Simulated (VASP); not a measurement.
# Si (P6_3/mmc) in VASP: band structure with PBEsol

Aim: the band structure of Si with PBEsol.

Everything below comes from runs of VASP 6.6.1. Logs are shortened: lines on timing, memory, paths and dates and some standing lists are left out, and cuts for length are marked.

### 1 The structure

It takes space group P6_3/mmc (No. 194, hexagonal). Conventional cell: a = 3.827 Å, b = 3.827 Å, c = 6.326 Å, α = 90.00°, β = 90.00°, γ = 120.00°. Si (site symmetry 3m) is surrounded by 4 Si at 2.35 to 2.37 Å.

The cell was built by a generator and needn't be a form met in nature.

### 2 Band structure, PBEsol

INCAR

```
PREC = Accurate
ENCUT = 520
EDIFF = 1E-7
ISMEAR = 0
SIGMA = 0.03
LREAL = False
LASPH = True
NELM = 80
ALGO = Normal
ISIF = 2
LWAVE = False
LCHARG = False
GGA = PS
NBANDS = 16
ICORELEVEL = 1
```

KPOINTS

```
Automatic mesh
0
Gamma
  12 12 6
```

POSCAR

```
Si                                      
1.0
    3.8265379597      0.0000000000      0.0000000000
   -1.9132689799      3.3138790842      0.0000000000
    0.0000000000      0.0000000000      6.3264850716
  Si            
     4
Direct
     0.6666666699999979    0.3333333300000021    0.0629793852137816
     0.3333333300000021    0.6666666699999979    0.5629793852137817
     0.6666666699999979    0.3333333300000021    0.4370206147862184
     0.3333333300000021    0.6666666699999979    0.9370206147862183
```

KPOINTS_OPT

```
explicit points
186
Reciprocal
 0.0000000000  0.0000000000  0.0000000000 1
 0.0263157895  0.0000000000  0.0000000000 1
 0.0526315789  0.0000000000  0.0000000000 1
 0.0789473684  0.0000000000  0.0000000000 1
 0.1052631579  0.0000000000  0.0000000000 1
 0.1315789474  0.0000000000  0.0000000000 1
[... 178 lines left out ...]
 0.5000000000  0.0000000000  0.5000000000 1
 0.5000000000  0.0000000000  0.0000000000 1
```

Potentials or basis: VASP PAW PBE potentials, release 64 (Si).

The run is started by

```console
$ cat potpaw_PBE.64/Si/POTCAR > POTCAR
$ mpirun -np 1 vasp_std > vasp.out
```

OUTCAR:

```text
PREC = Accurate
   ENCUT = 520
   EDIFF = 1E-7
   ISMEAR = 0
   LREAL = False
   LASPH = True
   NELM = 80
   ISIF = 2
   GGA = PS

 ion  position               nearest neighbor table
   1  0.667  0.333  0.063-   4 2.35   4 2.35   4 2.35   3 2.37
   2  0.333  0.667  0.563-   3 2.35   3 2.35   3 2.35   4 2.37
   3  0.667  0.333  0.437-   2 2.35   2 2.35   2 2.35   1 2.37
   4  0.333  0.667  0.937-   1 2.35   1 2.35   1 2.35   2 2.37

  LATTYP: Found a hexagonal cell.
 ALAT       =     3.8265379597
 C/A-ratio  =     1.6533182575

  Lattice vectors:

 A1 = (   3.8265379597,   0.0000000000,   0.0000000000)
 A2 = (  -1.9132689799,   3.3138790842,   0.0000000000)
 A3 = (   0.0000000000,   0.0000000000,   6.3264850716)

Analysis of symmetry for initial positions (statically):
=====================================================================
 Subroutine PRICEL returns:
 Original cell was already a primitive cell.

 Routine SETGRP: Setting up the symmetry group for a
 hexagonal supercell.

 Subroutine GETGRP returns: Found 24 space group operations
 (whereof 12 operations were pure point group operations)
 out of a pool of 24 trial point group operations.

The static configuration has the point symmetry D_3d.
 The point group associated with its full space group is D_6h.

Analysis of symmetry for dynamics (positions and initial velocities):
=====================================================================
 Subroutine PRICEL returns:
 Original cell was already a primitive cell.

 Routine SETGRP: Setting up the symmetry group for a
 hexagonal supercell.

 Subroutine GETGRP returns: Found 24 space group operations
 (whereof 12 operations were pure point group operations)
 out of a pool of 24 trial point group operations.

The dynamic configuration has the point symmetry D_3d.
 The point group associated with its full space group is D_6h.

 Subroutine INISYM returns: Found 24 space group operations
 (whereof 12 operations are pure point group operations),
 and found     1 'primitive' translations

----------------------------------------------------------------------------------------

                                     Primitive cell

  volume of cell :      80.2242

  direct lattice vectors                    reciprocal lattice vectors
     3.826537960  0.000000000  0.000000000     0.261332832  0.150880581  0.000000000
[... 93 lines left out ...]
   NSW    =      0    number of steps for IOM
   IBRION =     -1    ionic relax: 0-MD 1-quasi-New 2-CG
   NFREE  =      0    steps in history (QN), initial steepest desc. (CG)
   ISIF   =      2    stress and relaxation
   ISYM   =      2    0-nonsym 1-usesym 2-fastsym
   POTIM  = 0.5000    time-step for ionic-motion
   TEBEG  =    0.0;   TEEND  =   0.0 temperature during run
   PSTRESS=    0.0 pullay stress
   NELECT =      16.0000    total number of electrons
   NUPDOWN=      -1.0000    fix difference up-down
   EMIN   =  10.00;   EMAX   =-10.00  energy-range for DOS
   EFERMI =   0.00;   METHOD = LEGACY
   ISMEAR =     0;   SIGMA  =   0.03  broadening in eV -4-tet -1-fermi 0-gaus
   EFERMI_NEDOS =   21; number of points for ismear=-14 and -15
   IALGO  =     38    algorithm
   IMIX   =      4    mixing-type and parameters
     AMIX     =   0.40;   BMIX     =  1.00
     AMIX_MAG =   1.60;   BMIX_MAG =  1.00
  volume/ion in A,a.u.               =      20.06       135.34
  Fermi-wavevector in a.u.,A,eV,Ry     =   0.956489  1.807501 12.447566  0.914870
  Thomas-Fermi vector in A             =   2.085421
   LORBIT       =      0    0 simple, 1 ext, 2 COOP (PROOUT), +10 PAW based schemes
   GGA     = PS    functional components
   LHFCALC =     F    Hartree Fock is set to
   AEXX    =    0.0000 exact exchange contribution
   IVDW    =     0    specifies the selected vdW correction
   LEPSILON=     F    determine dielectric tensor
   LRPA    =     F    only Hartree local field effects (RPA)
 non-spin polarized calculation
 Gauss-broadening in eV      SIGMA  =   0.03
  energy-cutoff  :      520.00
  volume of cell :       80.22
 maximum number of plane-waves:      2196
   NGX = 15   NGY = 15   NGZ = 23

 number of electron      15.9999999 magnetization

 Free energy of the ion-electron system (eV)
  ---------------------------------------------------
  ext. energy  EPLUGINS =         0.00000000
  ---------------------------------------------------
  free energy    TOTEN  =       -22.94864192 eV

  energy without entropy =      -22.94864192  energy(sigma->0) =      -22.94864192

 the core state eigenenergies are
   1-  1s  -1773.9782  2s   -127.9868  2p    -84.0106
   2-  1s  -1773.9782  2s   -127.9868  2p    -84.0106
   3-  1s  -1773.9782  2s   -127.9868  2p    -84.0106
   4-  1s  -1773.9782  2s   -127.9868  2p    -84.0106

 E-fermi :   6.1646     XC(G=0):  -9.5418

 val. band max:        6.0311102697   @ k =   0.0000   0.0000   0.0000
 cond. band min:       6.3229619682   @ k =   0.5000  -0.0000   0.0000
 fundamental gap:      0.2918516985
 Fermi energy:         6.1645511066

 k-point     1 :       0.0000    0.0000    0.0000
  band No.  band energies     occupation
      1      -6.2209      2.00000
      2      -3.9135      2.00000
      3      -1.2508      2.00000
      4       4.4981      2.00000
      5       4.4981      2.00000
      6       5.6743      2.00000
[... 277 lines left out ...]
 k-point    16 :       0.4167    0.1667    0.0000
  band No.  band energies     occupation

------------------------ aborting loop because EDIFF is reached ----------------------------------------

  FORCE on cell =-STRESS in cart. coord.  units (eV):
  Direction    XX          YY          ZZ          XY          YZ          ZX
  --------------------------------------------------------------------------------------
  -------------------------------------------------------------------------------------
  Total       -0.0047005     -0.0047005     -0.0009010      0.0000000      0.0000000      0.0000000
  in kB       -0.0938744     -0.0938744     -0.0179933      0.0000000      0.0000000      0.0000000
  external PRESSURE =      -0.0685807 kB  Pullay stress =       0.0000000 kB

 VOLUME and BASIS-vectors are now :
 -----------------------------------------------------------------------------
  energy-cutoff  :      520.00
  volume of cell :       80.22
      direct lattice vectors                 reciprocal lattice vectors
     3.826537960  0.000000000  0.000000000     0.261332832  0.150880581  0.000000000
    -1.913268980  3.313879084  0.000000000     0.000000000  0.301761161  0.000000000
     0.000000000  0.000000000  6.326485072     0.000000000  0.000000000  0.158065654

 POSITION                                       TOTAL-FORCE (eV/Angst)
 -----------------------------------------------------------------------------------
      1.91327      1.10463      0.39844        -0.000000      0.000000      0.003153
     -0.00000      2.20925      3.56168         0.000000     -0.000000      0.003153
      1.91327      1.10463      2.76480        -0.000000      0.000000     -0.003153
     -0.00000      2.20925      5.92805         0.000000     -0.000000     -0.003153
 -----------------------------------------------------------------------------------
    total drift:                                0.000001     -0.000000      0.000000

  FREE ENERGIE OF THE ION-ELECTRON SYSTEM (eV)
  ---------------------------------------------------
  free  energy   TOTEN  =       -22.9486419184 eV

  energy  without entropy=      -22.9486419184  energy(sigma->0) =      -22.94864192
```

OSZICAR:

```text
N       E                     dE             d eps       ncg     rms          rms(c)
DAV:   1     0.243549721523E+02    0.24355E+02   -0.59534E+03  2432   0.821E+02
DAV:   2    -0.215340287272E+02   -0.45889E+02   -0.41554E+02  3296   0.119E+02
DAV:   3    -0.233746708665E+02   -0.18406E+01   -0.18225E+01  3328   0.225E+01
[... 30 lines left out ...]
DAV:   9     0.959232395516E+03   -0.32331E-07     2432
       N       E                     dE             ncg
DAV:   1     0.214854766663E+05   -0.16197E+05     1088
DAV:   2     0.200275711749E+05   -0.14579E+04     1480
DAV:   3     0.199757208988E+05   -0.51850E+02     1456
DAV:   4     0.199751879861E+05   -0.53291E+00     1384
DAV:   5     0.199751793607E+05   -0.86254E-02     1416
DAV:   6     0.199751791755E+05   -0.18527E-03     1432
DAV:   7     0.199751791705E+05   -0.49896E-05     1448
DAV:   8     0.199751791704E+05   -0.68962E-07     1160
```

It took 69 s on 1 thread of Intel Xeon 6975P-C (Granite Rapids), shared host; peak memory 0.26 GiB.

Results:

- Free energy: -22.9486 eV
- Pressure: 0.0 GPa
- Largest force: 0.003 eV/Å
- Band gap on the k mesh: 0.29 eV, indirect (least direct gap 0.96 eV)
- Band gap along the path: 0.29 eV, indirect (least direct gap 0.96 eV)

Forces in eV/Å, atoms in the order of the input:
```
Si   0.000  0.000  0.003
Si   0.000  0.000  0.003
Si   0.000  0.000 -0.003
Si   0.000  0.000 -0.003
```

Levels at the corners of the path, in eV from the valence-band top:
| point | band 5 | band 6 | band 7 | band 8 | band 9 | band 10 | band 11 | band 12 |
| --- | --- | --- | --- | --- | --- | --- | --- | --- |
| Γ | -1.53 | -0.36 | 0.00 | 0.00 | 0.96 | 1.95 | 1.95 | 2.29 |
| M | -4.73 | -3.09 | -3.05 | -1.45 | 0.29 | 2.27 | 2.89 | 3.05 |
| M | -4.73 | -3.09 | -3.05 | -1.45 | 0.29 | 2.27 | 2.89 | 3.05 |
| K | -5.27 | -3.64 | -3.64 | -3.39 | 0.68 | 5.29 | 5.34 | 5.34 |
| K | -5.27 | -3.64 | -3.64 | -3.39 | 0.68 | 5.29 | 5.34 | 5.34 |
| Γ | -1.53 | -0.36 | 0.00 | 0.00 | 0.96 | 1.95 | 1.95 | 2.29 |
| Γ | -1.53 | -0.36 | 0.00 | 0.00 | 0.96 | 1.95 | 1.95 | 2.29 |
| A | -0.94 | -0.94 | -0.94 | -0.94 | 1.75 | 1.75 | 2.92 | 2.92 |
| A | -0.94 | -0.94 | -0.94 | -0.94 | 1.75 | 1.75 | 2.92 | 2.92 |
| L | -2.48 | -2.48 | -2.45 | -2.45 | 0.81 | 0.81 | 1.56 | 1.56 |
| L | -2.48 | -2.48 | -2.45 | -2.45 | 0.81 | 0.81 | 1.56 | 1.56 |
| H | -4.56 | -4.56 | -2.01 | -2.01 | 1.48 | 1.48 | 3.49 | 3.49 |
| H | -4.56 | -4.56 | -2.01 | -2.01 | 1.48 | 1.48 | 3.49 | 3.49 |
| A | -0.94 | -0.94 | -0.94 | -0.94 | 1.75 | 1.75 | 2.92 | 2.92 |
| L | -2.48 | -2.48 | -2.45 | -2.45 | 0.81 | 0.81 | 1.56 | 1.56 |
| M | -4.73 | -3.09 | -3.05 | -1.45 | 0.29 | 2.27 | 2.89 | 3.05 |
| K | -5.27 | -3.64 | -3.64 | -3.39 | 0.68 | 5.29 | 5.34 | 5.34 |
| H | -4.56 | -4.56 | -2.01 | -2.01 | 1.48 | 1.48 | 3.49 | 3.49 |

Core levels (eV, on the scale of the bands):
```tsv
atom	levels
1 Si	1s -1774.0, 2s -128.0, 2p -84.0
2 Si	1s -1774.0, 2s -128.0, 2p -84.0
3 Si	1s -1774.0, 2s -128.0, 2p -84.0
4 Si	1s -1774.0, 2s -128.0, 2p -84.0
```

Caveat: the PAW data sets were made with another functional, which shifts forces and pressure a little.
